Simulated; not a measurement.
**Ta$_{2}$S: reading a single point**

```
CELL_PARAMETERS angstrom
0.00000 3.45049 3.45049
3.45049 0.00000 3.45049
3.45049 3.45049 0.00000
ATOMIC_POSITIONS crystal
Ta 0.25000 0.25000 0.25000
Ta 0.75000 0.75000 0.75000
S 0.00000 0.00000 0.00000
```

The numbers come from plane-wave PAW DFT: PBE, no spin polarisation, 420 eV, 9×9×9 Γ-centred k points, fermi-dirac occupations (width 0.1 eV). Nothing was relaxed.

Task: What happens at the Fermi level?

Result: It is a metal, with about 4 states/eV a cell as the mean within 0.25 eV of the Fermi level, mostly Ta d (81 %).

Task: Is it stable against the elements?

Result: 1.54 eV an atom against the elements' usual phases (free molecules for gases, crystals otherwise, with no correction for O₂ or N₂), so at this geometry it isn't bound against them. Relaxing would lower it.

Task: Describe some of the short contacts.

Result: Ta–S at 2.99 Å: least valence density 0.19 e/Å³ and ELF 0.18 there. Ta–Ta at 3.45 Å: least valence density 0.18 e/Å³ and ELF 0.62 there. These are pseudo-fields; inside the PAW spheres they differ from the all-electron ones.

Task: Which element gives electrons and which takes them?

Result: Bader charges in e: Ta +0.59, S -1.18. In the mean Ta gives up most and S takes most.

Origin: a known structure type with other elements, at an estimated volume, so it need not be a known compound. Caveats: many states at the Fermi level without spin polarisation, so a magnetic state may lie lower; atoms or cell far from equilibrium.

Time and hardware: the run behind this (3 atoms in its input) took 26 s of wall time on one thread (processor not recorded). The program was a development build.
